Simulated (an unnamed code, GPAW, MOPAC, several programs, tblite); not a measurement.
SiF (chair-type functionalised monolayer) from semi-empirical methods to plane-wave DFT

SiF as a chair-type functionalised monolayer, relaxed with r2SCAN in the unnamed code, was computed with several methods. The sheet's in-plane cell has a = 3.928 Å, b = 3.928 Å (γ = 120.0°), and its outermost atoms lie 3.93 Å apart along the normal. Si is surrounded by 1 F at 1.61 Å and 3 Si at 2.38 Å; F is surrounded by 1 Si at 1.61 Å. The structure was generated, not taken from experiment, and needn't be the ground state; spin polarisation is off.

```xyz
4
Lattice="3.9280 0.0000 0.0000 -1.9640 3.4017 0.0000 0.0000 0.0000 31.2512" Properties=species:S:1:pos:R:3 pbc="T T F"
Si    0.0000    2.2678   10.3540
Si    1.9640    1.1339    9.6460
F     0.0000    2.2678   11.9634
F     1.9640    1.1339    8.0366
```
The sheet repeats along a and b alone.

Gaps and times are for a single point on this cell. Times are rough, from shared hosts (Arm Neoverse N1), and each method has its own mesh and cell size. PM6 (MOPAC), PM7 (MOPAC), GFN1-xTB (tblite), GFN2-xTB (tblite) treat a cluster of cells at its zone centre, which samples few k points: where these miss a band edge, the gap comes out too large for that reason alone. Gaps from k meshes are read at a limited set of points (mesh, symmetry points, PBE's band edges), so each method's own least gap may be somewhat smaller. xTB and the PM methods were fitted mostly to molecules, and can miss a solid's gap by electronvolts. Minimal bases can be far off for gaps. GLLB-SC's gap includes the derivative discontinuity. d marks a direct gap, i an indirect one (no mark: not told apart), a dash a value that wasn't computed or didn't pass its checks.

```
                              method              kind  gap (eV)  atoms computed  processor time
                   GFN1-xTB (tblite)     tight binding      0.60              36
                   GFN2-xTB (tblite)     tight binding      1.54              36
light PBE (260 eV and a coarse mesh)  light plane-wave    0.58 d               4           4.8 s
                         PM7 (MOPAC)    semi-empirical      7.72              36
              PBE/single zeta (GPAW)       small basis    0.69 d               4
                         PM6 (MOPAC)    semi-empirical      3.82              36
                                 PBE         semilocal    0.60 d               4            19 s
                              r2SCAN         semilocal    0.83 d               4            54 s
                      GLLB-SC (GPAW)   model potential      1.62               4
```

Against r2SCAN (0.83 eV) and with closed or daggered gaps left aside, the nearest gap at the points sampled is that of PBE/single zeta (GPAW) (-0.14 eV) and the farthest that of PM7 (MOPAC) (+6.89 eV). r2SCAN is only a yardstick of convenience: semilocal gaps usually lie below measured ones, which GLLB-SC and hybrids aim to mend.
